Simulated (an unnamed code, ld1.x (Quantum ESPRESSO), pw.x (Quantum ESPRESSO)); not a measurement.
**Cr: does the RRKJ potential hold in the solid?**

```json
{"Element": "Cr (Z = 24)", "Generator": "ld1.x (Quantum ESPRESSO) 7.5", "Type": "norm-conserving RRKJ (Kleinman–Bylander form)", "Functional": "PBE", "Relativity": "scalar-relativistic", "Frozen core": "[Ar]", "Valence charge": "6", "Reference configuration": "3d5.5 4s0.5 4p0", "Partial waves": "4p (bound, empty): rc 2.78 bohr; 3d (bound): rc 2.00 bohr; 4s (bound): rc 2.20 bohr", "Local potential": "the s channel", "Core correction": "a·sin(br)/r model core inside 1.55 bohr"}
```

Crystal test: bcc Cr in pw.x 7.5, no spin, 16³ k-points, Fermi–Dirac smearing 0.01 Ry, cutoffs 75/300 Ry. The reference is all-electron LAPW (unnamed code) with the same functional, mesh and smearing; V0 and B0 come from Birch–Murnaghan fits to the pressures at five volumes. Errors are pseudo minus all-electron; Δ is the rms difference of the E(V) curves that follow from these fits, minima aligned, over ±6 % about the mean V0. Mesh and smearing are coarse, so the numbers serve the comparison and aren't converged zero-temperature values; the lattice is a test structure that the element need not adopt. Spin polarisation and strong correlation are left out, which matters for this element.

All-electron: a0 = 2.849 Å (V0 = 11.56 Å³/atom), B0 = 256.7 GPa.

Question: How far does the potential miss the all-electron equation of state?

Answer: mean pressure error (GPa): +15.73. The pressure does not cross zero within the volumes sampled, so no fit is given. The largest radius (2.78 bohr) exceeds half the bond length (2.33 bohr), so the spheres overlap, which is one possible source of error among others. This is a poor potential for the solid.

```csv
V (Å³/atom),P all-electron (GPa),P pseudo (GPa)
10.998,14.15,32.34
11.288,6.38,23.21
11.577,-0.44,15.18
11.866,-6.41,8.10
12.156,-11.64,1.86
```

Question: At the middle volume, how do free energy and pressure move when the wave cutoff is lowered (ecutrho kept at four times it)?

Answer:

| cutoff (Ry) | shift of F (meV/atom) | shift of P (GPa) |
| --- | --- | --- |
| 34 | +1452.8 | -142.34 |
| 45 | +26.7 | -1.78 |
| 60 | +5.9 | -0.82 |

The run at the middle volume (145 k-points, 10 iterations) took about 12 s on one core of a shared host (Neoverse-V1, 64 threads, 495 GiB, load 37).
